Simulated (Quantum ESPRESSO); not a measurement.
Set up this calculation in Quantum ESPRESSO 7.5, as the native input.

| Item | Value |
| --- | --- |
| Task | single point |
| Functional | PBE |
| Potentials or basis | JTH 2.0 PBE |
| Cutoff | 490 eV |
| Density cutoff | 2939 eV |
| k mesh | 3 × 3 × 2 |
| Occupations | gaussian, width 0.05 eV |
| Spin | collinear spin, antiferromagnetic start |
| Starting moments | [1.0, 0.0, 0.0, -1.0, -0.0, -0.0] μB |
| Fixed moment | 0 μB |
| Hubbard terms | Ta d U = 6 eV |
| Hubbard projectors | ortho-atomic |
| Double | 1 |
| Magnetic state asked for | afm_doubled |
| Moments locked | total |
| Start of the occupations | low_spin |
| Formal shell electrons | 1 d1, 4 d1 |
| Mixing beta | 0.3 |
| Nosym | yes |
| SCF threshold | 1.5e-06 Ry |
| Most SCF iterations | 100 |
| Mixing ndim | 12 |

Crystal: TaSe2.

```
Ta Se
1.0
     3.79204    0.00000    0.00000
    -3.79204    6.56800    0.00000
     0.00000    0.00000    6.11735
Ta Se
2 4
Direct
  0.00000 0.00000 0.00000
  0.00000 0.50000 0.00000
  0.33333 0.33333 0.25200
  0.66667 0.16667 0.74800
  0.33333 0.83333 0.25200
  0.66667 0.66667 0.74800
```

The cell was built by a generator and isn't the measured one.

These files were run (other wordings do the same):

pw.in

```
&CONTROL
  calculation = 'scf'
  prefix = 'pwscf'
  outdir = './tmp'
  pseudo_dir = './pseudo'
  tprnfor = .true.
  disk_io = 'nowf'
/
&SYSTEM
  ibrav = 0
  nat = 6
  ntyp = 4
  ecutwfc = 36
  ecutrho = 216
  nbnd = 37
  occupations = 'smearing'
  smearing = 'gaussian'
  degauss = 0.00367493
  nspin = 2
  starting_magnetization(1) = 0.0769
  starting_magnetization(2) = 0
  starting_magnetization(3) = -0.0769
  starting_magnetization(4) = -0
  tot_magnetization = 0
  nosym = .true.
/
&ELECTRONS
  conv_thr = 1.5d-06
  electron_maxstep = 100
  mixing_beta = 0.3
  mixing_ndim = 12
  startingpot = 'file'
/
ATOMIC_SPECIES
Ta1  180.9479 Ta.GGA_PBE-JTH.UPF
Se1   78.9710 Se.GGA_PBE-JTH.UPF
Ta2  180.9479 Ta.GGA_PBE-JTH.UPF
Se2   78.9710 Se.GGA_PBE-JTH.UPF
CELL_PARAMETERS angstrom
   3.7920393600    0.0000000000    0.0000000000
  -3.7920393600    6.5680048200    0.0000000000
   0.0000000000    0.0000000000    6.1173465100
ATOMIC_POSITIONS crystal
Ta1    0.0000000000    0.0000000000    0.0000000000
Se1    0.3333333333    0.3333333333    0.2520000000
Se1    0.6666666667    0.1666666667    0.7480000000
Ta2    0.0000000000    0.5000000000    0.0000000000
Se2    0.3333333333    0.8333333333    0.2520000000
Se2    0.6666666667    0.6666666667    0.7480000000
K_POINTS automatic
3 3 2 0 0 0
HUBBARD {ortho-atomic}
U Ta1-5d 6.0
U Ta2-5d 6.0
```

start.in

```
&CONTROL
  calculation = 'scf'
  prefix = 'pwscf'
  outdir = './tmp'
  pseudo_dir = './pseudo'
  disk_io = 'nowf'
/
&SYSTEM
  ibrav = 0
  nat = 6
  ntyp = 4
  ecutwfc = 36
  ecutrho = 216
  nbnd = 37
  occupations = 'smearing'
  smearing = 'gaussian'
  degauss = 0.00367493
  nspin = 2
  starting_magnetization(1) = 0.0769
  starting_magnetization(2) = 0
  starting_magnetization(3) = -0.0769
  starting_magnetization(4) = -0
  tot_magnetization = 0
  nosym = .true.
/
&ELECTRONS
  conv_thr = 1.5d-06
  electron_maxstep = 1
  mixing_beta = 0.3
  mixing_ndim = 12
  scf_must_converge = .false.
/
ATOMIC_SPECIES
Ta1  180.9479 Ta.GGA_PBE-JTH.UPF
Se1   78.9710 Se.GGA_PBE-JTH.UPF
Ta2  180.9479 Ta.GGA_PBE-JTH.UPF
Se2   78.9710 Se.GGA_PBE-JTH.UPF
CELL_PARAMETERS angstrom
   3.7920393600    0.0000000000    0.0000000000
  -3.7920393600    6.5680048200    0.0000000000
   0.0000000000    0.0000000000    6.1173465100
ATOMIC_POSITIONS crystal
Ta1    0.0000000000    0.0000000000    0.0000000000
Se1    0.3333333333    0.3333333333    0.2520000000
Se1    0.6666666667    0.1666666667    0.7480000000
Ta2    0.0000000000    0.5000000000    0.0000000000
Se2    0.3333333333    0.8333333333    0.2520000000
Se2    0.6666666667    0.6666666667    0.7480000000
K_POINTS automatic
3 3 2 0 0 0
HUBBARD {ortho-atomic}
U Ta1-5d 6.0
U Ta2-5d 6.0
```

occup.txt

```
 0.0000  0.0000  0.0000  0.0000  0.0000
 0.0000  1.0000  0.0000  0.0000  0.0000
 0.0000  0.0000  0.0000  0.0000  0.0000
 0.0000  0.0000  0.0000  0.0000  0.0000
 0.0000  0.0000  0.0000  0.0000  0.0000
 0.0000  0.0000  0.0000  0.0000  0.0000
 0.0000  0.0000  0.0000  0.0000  0.0000
 0.0000  0.0000  0.0000  0.0000  0.0000
 0.0000  0.0000  0.0000  0.0000  0.0000
 0.0000  0.0000  0.0000  0.0000  0.0000
 0.0000  0.0000  0.0000  0.0000  0.0000
 0.0000  0.0000  0.0000  0.0000  0.0000
 0.0000  0.0000  0.0000  0.0000  0.0000
 0.0000  0.0000  0.0000  0.0000  0.0000
 0.0000  0.0000  0.0000  0.0000  0.0000
 0.0000  0.0000  0.0000  0.0000  0.0000
 0.0000  0.0000  0.0000  0.0000  0.0000
 0.0000  0.0000  0.0000  0.0000  0.0000
 0.0000  0.0000  0.0000  0.0000  0.0000
 0.0000  0.0000  0.0000  0.0000  0.0000
 0.0000  0.0000  0.0000  0.0000  0.0000
 0.0000  0.0000  0.0000  0.0000  0.0000
 0.0000  0.0000  0.0000  0.0000  0.0000
 0.0000  0.0000  0.0000  0.0000  0.0000
 0.0000  0.0000  0.0000  0.0000  0.0000
 0.0000  0.0000  0.0000  0.0000  0.0000
 0.0000  0.0000  0.0000  0.0000  0.0000
 0.0000  0.0000  0.0000  0.0000  0.0000
 0.0000  0.0000  0.0000  0.0000  0.0000
 0.0000  0.0000  0.0000  0.0000  0.0000
 0.0000  0.0000  0.0000  0.0000  0.0000
 0.0000  0.0000  0.0000  0.0000  0.0000
 0.0000  0.0000  0.0000  0.0000  0.0000
 0.0000  0.0000  0.0000  0.0000  0.0000
 0.0000  0.0000  0.0000  0.0000  0.0000
 0.0000  0.0000  0.0000  0.0000  0.0000
 0.0000  1.0000  0.0000  0.0000  0.0000
 0.0000  0.0000  0.0000  0.0000  0.0000
 0.0000  0.0000  0.0000  0.0000  0.0000
 0.0000  0.0000  0.0000  0.0000  0.0000
 0.0000  0.0000  0.0000  0.0000  0.0000
 0.0000  0.0000  0.0000  0.0000  0.0000
 0.0000  0.0000  0.0000  0.0000  0.0000
 0.0000  0.0000  0.0000  0.0000  0.0000
 0.0000  0.0000  0.0000  0.0000  0.0000
 0.0000  0.0000  0.0000  0.0000  0.0000
 0.0000  0.0000  0.0000  0.0000  0.0000
 0.0000  0.0000  0.0000  0.0000  0.0000
 0.0000  0.0000  0.0000  0.0000  0.0000
 0.0000  0.0000  0.0000  0.0000  0.0000
 0.0000  0.0000  0.0000  0.0000  0.0000
 0.0000  0.0000  0.0000  0.0000  0.0000
 0.0000  0.0000  0.0000  0.0000  0.0000
 0.0000  0.0000  0.0000  0.0000  0.0000
 0.0000  0.0000  0.0000  0.0000  0.0000
 0.0000  0.0000  0.0000  0.0000  0.0000
 0.0000  0.0000  0.0000  0.0000  0.0000
 0.0000  0.0000  0.0000  0.0000  0.0000
 0.0000  0.0000  0.0000  0.0000  0.0000
 0.0000  0.0000  0.0000  0.0000  0.0000
```

Potentials or basis: JTH 2.0 PBE.

The run is started by

```bash
$ OMP_NUM_THREADS=1 pw.x -in start.in > start.out
$ cp occup.txt tmp/pwscf.save/occup.txt
$ OMP_NUM_THREADS=1 pw.x -in pw.in > pw.out
```

Results of the run:

| Quantity | Value |
| --- | --- |
| Largest force | 0.068 eV/Å |
| Net moment | 0.00 μB per cell |
| Absolute moment | 2.19 μB per cell |
| Site moments | Ta +0.67, -0.67; Se +0.01, -0.01 μB |
| Valence electrons inside the program's atomic spheres | Ta 9.91; Se 4.29 |

Caveat: the k mesh is coarse (spacing up to 0.64 Å⁻¹), so the values aren't converged; the total moment is fixed, so each spin has its own Fermi level.

Run time: 2.5 min on 1 thread of Arm Neoverse V1, on a shared host, peak memory 0.34 GiB.
